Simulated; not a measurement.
# ThH (rocksalt structure)

Method: PBE, scalar-relativistic; no spin polarisation; PAW, 420 eV, Γ-centred 12×12×12 mesh, 0.05 eV Gaussian smearing; PAW files: the program's generated set soft_2.

```cif
data_structure
_symmetry_space_group_name_H-M 'P 1'
_symmetry_Int_Tables_number 1
_cell_length_a 3.6618
_cell_length_b 3.6618
_cell_length_c 3.6618
_cell_angle_alpha 60.000
_cell_angle_beta 60.000
_cell_angle_gamma 60.000
_cell_volume 34.72
loop_
_atom_site_label
_atom_site_type_symbol
_atom_site_fract_x
_atom_site_fract_y
_atom_site_fract_z
_atom_site_occupancy
Th1 Th 0.50000 0.50000 0.50000 1
H1 H 0.00000 0.00000 0.00000 1
```

The cell came from substitution into a structure type; whether the compound takes it is for experiment to say.

The geometry was relaxed with PBE and stays fixed; the gap of the first row includes a band path, the others are on their meshes. A negative pressure means that the level wants a smaller cell.

```
                       level    k-mesh  gap (eV)  P (GPa)  f electrons (Löwdin)  rough cost (core-min)
                         PBE  12×12×12     metal      0.0                  0.59                      –
PBE with spin–orbit coupling  12×12×12     metal      0.0                  0.56                    0.4
                       HSE06     8×8×8     metal      0.3                  0.44                    2.2
                         LDA  12×12×12     metal     -4.9                  0.60                   0.06
                      PBEsol  12×12×12     metal     -3.4                  0.59                   0.06
```

Question: And under r²SCAN (12×12×12, 500 eV): gap, pressure?

Answer: Gap zero (metallic), pressure 0.4 GPa; cost of the order of 10 core-seconds.

**Reading the ladder.**

To first order a pressure P at this geometry moves the equilibrium volume by ΔV/V ≈ P/B0, with B0 = 81 GPa from PBE's equation of state: r²SCAN 0.41/80.5 = +0.5 %, about 17.4 Å³/atom; PBEsol −3.35/80.5 = −4.2 %, about 16.6 Å³/atom; LDA −4.87/80.5 = −6.0 %, about 16.3 Å³/atom; HSE06 0.35/80.5 = +0.4 %, about 17.4 Å³/atom (from 17.36). These are estimates, not relaxations, and those over 6 % overshoot where the cell shrinks, since it stiffens.

The pressures rise from LDA over PBEsol to PBE. The gradient terms favour an uneven density and so weaken the binding; PBEsol's are smaller than PBE's, and LDA has none.

The cell is a metal with an odd number of electrons, and spin polarisation wasn't tried.

The hybrid's mesh is coarser. The hybrid's pressure is less tightly converged. Pressures are a third of the stress tensor's trace; costs are rough, on shared cores.
